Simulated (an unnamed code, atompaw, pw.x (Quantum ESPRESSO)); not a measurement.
# Equation-of-state test of one PAW (atompaw) potential (Pd (Z = 46))

palladium (Pd), PAW, made with atompaw 4.2.0.5 (LDA (PW92), scalar-relativistic). Core [Ar] 3d10, reference 4s2 4p6 4d9 5s1 5p0. Waves: 4s (bound): rc 1.50 bohr; 5s (bound): rc 1.50 bohr; 4p (bound): rc 1.80 bohr; 5p (bound, empty): rc 2.35 bohr; 4d (bound): rc 1.90 bohr; 4d channel at 1.8 Ry: rc 2.35 bohr. Local part: bessel scheme, radius 1.60 bohr. Core correction: smooth core density matched at 1.80 bohr. Augmentation charge: gaussian compensation charge, radius 1.75 bohr; PAW radius 2.35 bohr; waves and projectors: custom rrkj vanderbiltortho.

Atomic tests: cutoffs needed: 40 Ry and 70 Ry (the cutoffs (Ry, on a coarse ladder) from which the occupation-weighted sum of valence levels, in a spherical-Bessel basis at the reference potential, stays within 10 and 1 mRy of its value at 400 Ry); ghost test: no extra level below or beside the all-electron valence levels (s, p, d, f tested) (spherical-Bessel basis up to 400 Ry, 20 bohr box); lowest eigenvalue of the overlap operator: 0.11 (s channel).

Crystal test: fcc Pd in pw.x 7.5, no spin, 15³ k-points, Fermi–Dirac smearing 0.01 Ry, cutoffs 85/850 Ry. The reference is all-electron LAPW (unnamed code) with the same functional, mesh and smearing; V0 and B0 come from Birch–Murnaghan fits to the pressures at five volumes. Errors are pseudo minus all-electron; Δ is the rms difference of the E(V) curves that follow from these fits, minima aligned, over ±6 % about the mean V0. Mesh and smearing are coarse, so the numbers serve the comparison and aren't converged zero-temperature values; the lattice is a test structure that the element need not adopt.

```json
{"V (Å³/atom)": "13.521", "P all-electron (GPa)": "12.20", "P pseudo (GPa)": "14.02"}
{"V (Å³/atom)": "13.877", "P all-electron (GPa)": "5.18", "P pseudo (GPa)": "6.77"}
{"V (Å³/atom)": "14.233", "P all-electron (GPa)": "-0.81", "P pseudo (GPa)": "0.59"}
{"V (Å³/atom)": "14.589", "P all-electron (GPa)": "-5.91", "P pseudo (GPa)": "-4.67"}
{"V (Å³/atom)": "14.945", "P all-electron (GPa)": "-10.25", "P pseudo (GPa)": "-9.15"}
```

All-electron: a0 = 3.842 Å (V0 = 14.18 Å³/atom), B0 = 225.1 GPa.

Pseudopotential: mean pressure error (GPa): +1.43; a0 (Å): 3.850; a0 error (%): +0.21; B0 error (%): -0.2; Δ (meV/atom): 4.4.

Task: At the middle volume, how do free energy and pressure move when the wave cutoff is lowered (ecutrho held at 850 Ry)?

Result:

```csv
cutoff (Ry),shift of F (meV/atom),shift of P (GPa)
38,+105.7,-3.97
51,+14.5,-0.26
68,+4.6,-0.32
```

The run at the middle volume (120 k-points, 11 iterations) took about 35 s on one core of a shared host (AMD EPYC 7R13 Processor, 48 threads, 185 GiB, load 18).
